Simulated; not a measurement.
Relaxed free-standing sheet of LuAs:

```
CELL_PARAMETERS angstrom
4.59946 0.00000 0.00000
-2.29973 3.98325 0.00000
0.00000 0.00000 28.00000
ATOMIC_POSITIONS crystal
Lu 0.33333 0.66667 0.50000
As 0.66667 0.33333 0.50000
```

Computed with an electronic-structure code, DFT PBE+D3(BJ), scalar-relativistic, plane waves, PAW. Settings: cutoff 420 eV, Γ-centred mesh 9×9×1 on the computed 2-atom cell, Gaussian smearing of 0.02 eV; no spin polarisation. No periodic images along c.

```json
{
 "Band gap on the sampled k points": "1.62 eV",
 "Least direct gap": "1.90 eV",
 "Ionisation potential from the Kohn-Sham band edge": "4.72 eV",
 "Electron affinity from the Kohn-Sham band edge": "3.10 eV",
 "Bader charges (e)": "Lu1 1.70, As2 -1.70"
}
```

Path Γ–M–K–Γ, 16 steps a segment, one row in 4; levels in eV from the Fermi level, bands counted among those of the PAW valence electrons:

```csv
k (1/Å),point,band 18,band 19,band 20,band 21,band 22,band 23
0.000,Γ,-1.79,-1.79,-1.07,0.83,2.70,2.70
0.197,,-2.02,-1.67,-1.07,1.01,2.64,2.73
0.394,,-2.44,-1.35,-1.09,1.36,2.51,2.79
0.592,,-2.73,-1.10,-0.98,1.60,2.35,2.38
0.789,M,-2.82,-1.10,-0.79,1.54,2.13,2.33
0.902,,-2.79,-1.09,-0.86,1.55,2.08,2.13
1.016,,-2.70,-1.07,-1.05,1.57,1.86,1.98
1.130,,-2.59,-1.25,-1.06,1.58,1.67,1.94
1.244,K,-2.54,-1.34,-1.05,1.57,1.61,1.93
1.472,,-2.63,-1.17,-1.07,1.69,1.83,1.93
1.699,,-2.51,-1.29,-1.09,1.47,2.27,2.90
1.927,,-2.08,-1.64,-1.08,1.06,2.60,2.75
2.155,Γ,-1.79,-1.79,-1.07,0.83,2.70,2.70
```

Spin-orbit coupling is left out, which matters for the bands of heavy elements. The sheet is a generated trial structure of the honeycomb type, which may not exist.

Time and hardware: the PBE+D3(BJ) single point behind this (2 atoms in its input) took 52 s of wall time on 2 threads of Intel Xeon Platinum 8375C (Ice Lake), with a peak memory of 0.85 GiB. Launch command: `dft run input.yaml --threads 2 --pin off --max-ram 5632MiB --backend cpu --events-out ev --progress --plain --runs-dir out`. The host was shared, so the time is rough. The program was a development build.
